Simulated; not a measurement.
# PrBi (zincblende structure)

Level of theory: DFT, PBE, scalar-relativistic, collinear spin; plane waves to 420 eV with PAW datasets, Γ-centred 8×8×8 mesh, 0.05 eV Gaussian smearing; PAW files: the program's generated set soft_2.

```
Pr Bi
1.0
     0.00000    3.66796    3.66796
     3.66796    0.00000    3.66796
     3.66796    3.66796    0.00000
Pr Bi
1 1
Direct
  0.00000 0.00000 0.00000
  0.25000 0.25000 0.25000
```

This is a trial structure: such lanthanide and actinide compounds mostly take the rock-salt structure.

Magnetic state: ferromagnetic, site spin moments Pr 2.17; Bi -0.11 μB.

The cell is relaxed to zero pressure at this level.

Path: Γ–X–U | K–Γ–L–W–X, with Γ = (0.000, 0.000, 0.000), X = (-0.500, -0.500, 0.000), U = (-0.375, -0.375, 0.250), K = (-0.375, 0.000, 0.375), L = (0.000, 0.000, 0.500), W = (-0.500, -0.250, 0.250) in reciprocal vectors of the calculation's cell.

Is it a metal or an insulator, and if it has a gap, where are the band edges on this path?

A metal: bands cross the Fermi level.

Bands as a text map, energy in eV from the Fermi level (dashes), each leg drawn with the same width, + spin up, o spin down, # both:
```
  2.86 |   oo ###+oooooo#++o+     o  +oooooooo++++++++##
  2.57 |oo#++++++###++++o o oooooo#ooo++######ooooooo#++
  2.29 |###           +++o########++++   +o#+++++++++   
  2.00 |o##oooooooooooooo######oo#oooooooo#ooooooooooooo
  1.71 |+  #ooooooooooooo+oo   ++          #oooooooooooo
  1.43 |oooo#ooooooooooo#ooooooooooooooooooo#ooooooooooo
  1.14 |oo   +#######+++     ooooo           +##########
  0.86 |  ++++++++++++++++++++    ++++     +++++++++++++
  0.57 |++++++++++++++++++++++++++++++++++++++++++++++++
  0.29 |     ++++++++                         +++   ++++
  0.00 |++++++++++++++++++++++++++++++++++++++++++++++++
 -0.29 |      ####oooooo                    oooo########
 -0.57 |    ##+++++###++##o           oooo##++++   ##+++
 -0.86 |o###+         ### ####ooo#####+++##      ##     
 -1.14 |+#               #   ##++#         ######       
 -1.43 |  #             #####     ###    #####+ ##      
 -1.71 |   ##      #####             ####         ###   
 -2.00 |     ######                                  ###
 -2.29 |                                                
 -2.57 |                                                
 -2.86 |                                                
 -3.14 |                                                
 -3.43 |                                                
 -3.71 |                                                
 -4.00 |                                                
 -4.29 |                                                
 -4.57 |                                                
 -4.86 |                                                
        Γ      X      UK       Γ       L       W       X
```

Formal charges Pr³⁺, Bi³⁻ leave Pr³⁺ with an open 4f² shell. Nothing in this functional splits the part-filled shell enough, so f states lie at the Fermi level. Apart from the f shell, rare-earth antimonides and bismuthides of this kind are mostly semimetals, since the Pr 5d band overlaps the anion's p band.

Cost: 53 s on 2 threads of Arm Neoverse N1, on a shared host, peak memory 0.59 GiB.

Without a U or exact exchange the f states pile up at the Fermi level, so the metal found here may be the functional's error. These numbers lack spin–orbit coupling. The run wasn't fully tested for a lower electronic state. Site moments are of spin, integrated over atomic spheres. In Pr and Tm monopnictides the crystal field often leaves a singlet without magnetic order, which this picture can't give.

The open shells may stand above their lowest state, and forces and pressures are less sure for it.
